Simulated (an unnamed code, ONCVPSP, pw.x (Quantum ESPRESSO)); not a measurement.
Equation-of-state test of one ONCV potential (Ru (Z = 44))

ruthenium (Ru), optimised norm-conserving Vanderbilt (ONCV), made with ONCVPSP 4.0.1.1 (patched build) (PBE, scalar-relativistic). Core [Ar] 3d10, reference 4s2 4p6 4d7 5s1. Waves: 4s+5s: rc 1.40 bohr, ncon 3, nbas 6, qcut 6.3 1/bohr, 2 projectors; 4p: rc 1.65 bohr, ncon 4, nbas 9, qcut 5.8 1/bohr, 2 projectors, debl 2.7 Ha; 4d: rc 1.60 bohr, ncon 4, nbas 7, qcut 5.2 1/bohr, 1 projector. Local part: polynomial inside 1.35 bohr (lpopt 3, dvloc0 0 Ha). Core correction: Teter function, fcfact 4.25, rcfact 1.

Crystal test: fcc Ru in pw.x 7.5, no spin, 15³ k-points, Fermi–Dirac smearing 0.01 Ry, cutoffs 160/640 Ry. The reference is all-electron LAPW (unnamed code) with the same functional, mesh and smearing; V0 and B0 come from Birch–Murnaghan fits to the pressures at five volumes. Errors are pseudo minus all-electron; Δ is the rms difference of the E(V) curves that follow from these fits, minima aligned, over ±6 % about the mean V0. Mesh and smearing are coarse, so the numbers serve the comparison and aren't converged zero-temperature values; the lattice is a test structure that the element need not adopt.

```
V (Å³/atom)  P all-electron (GPa)  P pseudo (GPa)
     13.123                 18.67           20.04
     13.469                  9.10           10.31
     13.814                  0.83            1.90
     14.159                 -6.32           -5.35
     14.505                -12.49          -11.62
```

All-electron: a0 = 3.812 Å (V0 = 13.85 Å³/atom), B0 = 303.1 GPa.

Pseudopotential: mean pressure error (GPa): +1.10; a0 (Å): 3.817; a0 error (%): +0.12; B0 error (%): -0.1; Δ (meV/atom): 3.2.

**Question.** At the middle volume, how do free energy and pressure move when the wave cutoff is lowered (ecutrho kept at four times it)?

**Answer.**

| cutoff (Ry) | shift of F (meV/atom) | shift of P (GPa) |
| --- | --- | --- |
| 72 | +533.8 | -4.32 |
| 96 | +445.0 | -7.57 |
| 128 | +62.2 | -6.46 |

The run at the middle volume (120 k-points, 8 iterations) took about 2.1 min on one core of a shared host (Intel(R) Xeon(R) Platinum 8259CL CPU @ 2.50GHz, 96 threads, 755 GiB, load 68).
